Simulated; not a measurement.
Computed with DFT PBE, scalar-relativistic, plane waves, PAW. Settings: cutoff 420 eV, Γ-centred meshes spaced at most about 0.3 Å⁻¹, and about 0.25 Å⁻¹ or finer for metals (2π included), Gaussian smearing. No spin polarisation in the final relaxations.

Temperature and zero-point effects are left out. All come from trial cells, and lower structures may exist.

Question: Order these relaxed structures of GaIr2 by energy, lowest first, with the energy over the lowest of them.
A.

```cif
data_structure
_symmetry_space_group_name_H-M 'Fd-3m:1'
_symmetry_Int_Tables_number 227
_cell_length_a 7.3646
_cell_length_b 7.3646
_cell_length_c 7.3646
_cell_angle_alpha 90.000
_cell_angle_beta 90.000
_cell_angle_gamma 90.000
_cell_volume 399.44
loop_
_atom_site_label
_atom_site_type_symbol
_atom_site_symmetry_multiplicity
_atom_site_Wyckoff_symbol
_atom_site_fract_x
_atom_site_fract_y
_atom_site_fract_z
_atom_site_occupancy
Ga1 Ga 8 b 0.00000 0.00000 0.50000 1
Ir1 Ir 16 c 0.12500 0.12500 0.12500 1
```

B.

```cif
data_structure
_symmetry_space_group_name_H-M 'P4/mmm'
_symmetry_Int_Tables_number 123
_cell_length_a 4.0580
_cell_length_b 4.0580
_cell_length_c 2.9897
_cell_angle_alpha 90.000
_cell_angle_beta 90.000
_cell_angle_gamma 90.000
_cell_volume 49.23
loop_
_atom_site_label
_atom_site_type_symbol
_atom_site_symmetry_multiplicity
_atom_site_Wyckoff_symbol
_atom_site_fract_x
_atom_site_fract_y
_atom_site_fract_z
_atom_site_occupancy
Ga1 Ga 1 a 0.00000 0.00000 0.00000 1
Ir1 Ir 2 e 0.50000 0.00000 0.50000 1
```

C.

```cif
data_structure
_symmetry_space_group_name_H-M 'Fm-3m'
_symmetry_Int_Tables_number 225
_cell_length_a 5.8040
_cell_length_b 5.8040
_cell_length_c 5.8040
_cell_angle_alpha 90.000
_cell_angle_beta 90.000
_cell_angle_gamma 90.000
_cell_volume 195.51
loop_
_atom_site_label
_atom_site_type_symbol
_atom_site_symmetry_multiplicity
_atom_site_Wyckoff_symbol
_atom_site_fract_x
_atom_site_fract_y
_atom_site_fract_z
_atom_site_occupancy
Ga1 Ga 4 b 0.50000 0.00000 0.00000 1
Ir1 Ir 8 c 0.25000 0.75000 0.75000 1
```

D.

```cif
data_structure
_symmetry_space_group_name_H-M 'P6/mmm'
_symmetry_Int_Tables_number 191
_cell_length_a 4.3643
_cell_length_b 4.3643
_cell_length_c 2.7747
_cell_angle_alpha 90.000
_cell_angle_beta 90.000
_cell_angle_gamma 120.000
_cell_volume 45.77
loop_
_atom_site_label
_atom_site_type_symbol
_atom_site_symmetry_multiplicity
_atom_site_Wyckoff_symbol
_atom_site_fract_x
_atom_site_fract_y
_atom_site_fract_z
_atom_site_occupancy
Ga1 Ga 1 a 0.00000 0.00000 0.00000 1
Ir1 Ir 2 d 0.33333 0.66667 0.50000 1
```

Answer: D (0 meV/atom), C (58 meV/atom), B (222 meV/atom), A (242 meV/atom). Forms: D P6/mmm; C fluorite type, Fm-3m; B P4/mmm; A cubic Laves (C15) type, Fd-3m. Counting all near atoms (those within 1.25 times the shortest distance at each site; a plus sign parts nearer from farther groups): D has Ga 14, Ir 3+8; C has Ga 8, Ir 4+6; B has Ga 8+2, Ir 4+6; A has Ga 16, Ir 6+6. Even the lowest lies +0.15 eV/atom against the elements.

Spin–orbit coupling, which can matter for Ir, is left out. Cells relaxed within their symmetry can be saddle points. Some types were kept out of the candidates beforehand, so the set may lack a known form.

Timing: 4 of the runs behind this (PBE cell relaxation; inputs of 3 to 6 atoms) needed 22 to 78 s of wall time each, on one thread of Arm Neoverse V2. Launch command: `dft run input.yaml --threads 1 --pin off --max-ram 2560MiB --backend cpu --events-out ev --progress --plain --runs-dir out`. The hosts were shared with other jobs. The program was a development build.
